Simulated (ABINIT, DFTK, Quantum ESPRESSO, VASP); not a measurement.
TiSe: 4 runs at one level of theory

```
Ti Se
1.0
     0.00000    3.10300    3.10300
     3.10300    0.00000    3.10300
     3.10300    3.10300    0.00000
Ti Se
1 1
Direct
  0.00000 0.00000 0.00000
  0.25000 0.25000 0.25000
```

The cell comes from a database or a generator and needn't be the stable form of this composition.

Alike in all runs: task single point; functional PBE; k mesh 8 × 8 × 8; occupations fermi-dirac, width 0.05 eV; no spin polarisation; no spin-orbit coupling. A missing gap at this level doesn't show that the real crystal is a metal. Pressure is positive in compression and, in plane waves, holds the error of the finite cutoff.

```tsv
program and potentials	plane-wave cutoff (eV)	notes	band gap (eV)	pressure (GPa)
Quantum ESPRESSO, SSSP 1.3 efficiency PBE	748	9 valence electrons an atom on average	no gap	-9.88
VASP, PBE PAW files Se, Ti_sv, 520 eV	520	9 valence electrons an atom on average	?	?
ABINIT, JTH PAW PBE v2.0	408	9 valence electrons an atom on average	no gap	-9.82
DFTK, PseudoDojo SR PBE 0.4.1 standard (PBE)	1170	14 valence electrons an atom on average	no gap	-9.88
```

**Question.** Estimate from the other rows what the run with VASP, PBE PAW files Se, Ti_sv, 520 eV gave.

**Answer.** No band gap; pressure -9.81 GPa. The other rows, which needn't bracket it: pressure -9.88 to -9.82.

Wall times with 2 atoms in the input: PBE single point in Quantum ESPRESSO, 37 s on one thread. Time covers all that its run computed. The hosts were shared with other jobs, which can slow a run. Quantum ESPRESSO was version 7.5.
